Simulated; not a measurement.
Input

```yaml
crystal:
  lattice:
    - [0.0, 4.817806206, 4.817806206]
    - [4.817806206, 0.0, 4.817806206]
    - [4.817806206, 4.817806206, 0.0]
  atoms:
    - { symbol: K, position: [0.125, 0.125, 0.125] }
    - { symbol: K, position: [0.875, 0.875, 0.875] }
hamiltonian:
  xc: pbe
  pseudopotentials:
    kind: paw_fr
    paw:
      K: "pseudopotentials/K.paw"
basis:
  ecutwfc: 420
  fft_grid_basis: typed
kpoints:
  mp_grid: { grid: [6, 6, 6], shift: [0, 0, 0] }
magnetization:
  noncollinear: true
  spin_orbit: true
scf:
  occupations: { method: fermi_dirac, width: 0.1 }
```

and its output:

```
Engine: dft, x86_64-unknown-linux-gnu
Pseudopotentials: kind: paw_fr
Pseudopotential: K, paw_fr, valence charge 9, recommended cutoff 420 eV (normal) 
Functional definition: PBE
  parameter kappa = 0.804
  parameter beta = 0.06672455060314922
  exchange = pbe_x(kappa = kappa, mu = beta*pi^2/3)
  correlation = pbe_c(beta = beta)
non-collinear run that drives no moment, with spin-orbit: no starting moment large enough to seed its density (crystal.atoms[].spin), no starting occupations that ask for one, no magnetisation constraint and no magnetic field, so the semilocal B_xc is pinned to zero
Crystal: 2 atoms, lattice volume = 223.655 Å³
Basis set: ecut = 420 eV, 4381 PW (Γ)
Bands: 26, of which v1, the nominal top of the filled ones, is band 18 counted from 1 (17 counted from 0)
Symmetry: 48 space group operations + 48 with time reversal
Magnetic group: BNS 227.129 (UNI 1631), of the structure as read, at distance tolerance 6.1e-5 Å
k-points: 16 of 216
Projection manifold: j_resolved (fully-relativistic pseudo-atomic orbitals)
Non-local potential: K, projectors of the file, l = 0: 3, l = 1: 4, l = 2: 4
PAW form: soft (Blöchl's): semilocal exchange-correlation on the pseudo side does not see the compensation charge
PAW one-centre angular grid: K, 110 points (default); XC on 64 Gauss nodes
Initial density: superposition of atomic densities (chi_scale 0.1, normalization cell)
Initial wavefunctions: pseudopotential atomic-orbital guess
Functional: x = pbe(κ = 0.804, μ = 0.2195149727645171), c = pbe(β = 0.06672455060314922)
SCF iter   1: F=—  HF=-3075.059022 eV  |F-HF|=—  |Δ(HF+E_count)|=         —  Δρ=2.32e-3  dr2=3.43e-2  dr2_m=0.00e0 (ungated)  ethr=3.10e-3  |M|=0.00e0 ∫|m|=0.00e0 μB  |m|>n=0.0e0 m-floor=0.0e0 τ_xc=0.0e0  β_m=0.30  ⟨swp⟩=10.7  Hψ=1347  notcnv=0
spin=Noncollinear: Kerker preconditioning applied to the charge; magnetization (m_x, m_y, m_z) channels mix plain (no charge-response kernel on spin).
SCF iter   2: F=—  HF=-3075.053955 eV  |F-HF|=—  |Δ(HF+E_count)|=   5.07e-3  Δρ=1.63e-3  dr2=2.27e-2  dr2_m=0.00e0 (ungated)  ethr=1.90e-4  |M|=0.00e0 ∫|m|=0.00e0 μB  |m|>n=0.0e0 m-floor=0.0e0 τ_xc=0.0e0  β_m=0.65  ⟨swp⟩=1.4  Hψ=278  notcnv=0  defer=2
SCF iter   3: F=—  HF=-3075.046914 eV  |F-HF|=—  |Δ(HF+E_count)|=   7.04e-3  Δρ=5.90e-4  dr2=3.25e-3  dr2_m=0.00e0 (ungated)  ethr=1.26e-4  |M|=0.00e0 ∫|m|=0.00e0 μB  |m|>n=0.0e0 m-floor=0.0e0 τ_xc=0.0e0  β_m=0.82  ⟨swp⟩=2.9  Hψ=396  notcnv=0
SCF iter   4: F=—  HF=-3075.046289 eV  |F-HF|=—  |Δ(HF+E_count)|=   6.25e-4  Δρ=1.61e-4  dr2=2.70e-4  dr2_m=0.00e0 (ungated)  ethr=1.81e-5  |M|=0.00e0 ∫|m|=0.00e0 μB  |m|>n=0.0e0 m-floor=0.0e0 τ_xc=0.0e0  β_m=0.91  ⟨swp⟩=1.9  Hψ=225  notcnv=0
SCF iter   5: F=—  HF=-3075.046369 eV  |F-HF|=—  |Δ(HF+E_count)|=   7.97e-5  Δρ=8.85e-5  dr2=5.94e-5  dr2_m=0.00e0 (ungated)  ethr=1.50e-6  |M|=0.00e0 ∫|m|=0.00e0 μB  |m|>n=0.0e0 m-floor=0.0e0 τ_xc=0.0e0  β_m=0.96  ⟨swp⟩=1.1  Hψ=209  notcnv=0
SCF iter   6: F=—  HF=-3075.046375 eV  |F-HF|=—  |Δ(HF+E_count)|=   5.80e-6  Δρ=2.23e-5  dr2=1.44e-6  dr2_m=0.00e0 (ungated)  ethr=3.30e-7  |M|=0.00e0 ∫|m|=0.00e0 μB  |m|>n=0.0e0 m-floor=0.0e0 τ_xc=0.0e0  β_m=0.98  ⟨swp⟩=2.0  Hψ=240  notcnv=0
SCF iter   7: F=-3075.046379 eV  HF=-3075.046378 eV  |F-HF|=1.82e-7  |Δ(HF+E_count)|=   3.42e-6  Δρ=3.83e-6  dr2=5.42e-8  dr2_m=0.00e0 (ungated)  ethr=5.56e-10  |M|=0.00e0 ∫|m|=0.00e0 μB  |m|>n=0.0e0 m-floor=0.0e0 τ_xc=0.0e0  ⟨swp⟩=1.1  Hψ=518  notcnv=0
SCF 1 converged in 7 iterations: F = -3075.046379 eV  dr2 = 5.42e-8
SCF converged after 7 iterations
Magnetization: |M| = 0.0000 μB,  M = (+0.0000, +0.0000, +0.0000) μB
Absolute magnetization: 0.0000 μB (∫|m|)
  site 0: m = (+0.0000, +0.0000, +0.0000) μB, |m| = 0.0000 μB  (R = 1.72 Å)
  site 1: m = (+0.0000, +0.0000, +0.0000) μB, |m| = 0.0000 μB  (R = 1.72 Å)
Free energy (F): -3075.046379 eV
Harris-Foulkes:  -3075.046378 eV  (|F-HF|=1.82e-7)
Internal energy: -3074.991530 eV  (E = F + TS)
E sigma→0 (E₀):  -3075.018954 eV
Entropy (-TS):   -0.054849 eV (-27.424 meV/atom)
Fermi energy:    0.424480 eV
--- Per-component energies (eV) ---
  E_band       = -317.106385
  E_kinetic    = 503.392798
  E_local      = -1780.248229  (includes V_loc(G=0)·N_el)
  E_nonlocal   = 26.239375
  E_hartree    = 658.215440
  E_xc         = -266.701254
  E_vxc        = -325.009430  (∫ρ·V_xc dr)
  E_paw        = -1563.828707  (= ΣΔE_a)
  E_vpaw       = -57.913394  (= ΣTr[D̂ρ^β])
  E_aug_tail   = -0.000007  (compensation charges beyond the density's cutoff)
  E_ewald      = -652.060947
  E_smearing   = -0.054849  (= −TS)
  E_closure    = 0.000000  (closes the sum)
  Σ components = -3075.046379   (vs F -3075.046379, Δ=0.00e0)
```

The run behind this (2 atoms in its input) needed 13 s of wall time on one thread (processor not recorded). The program was a development build.
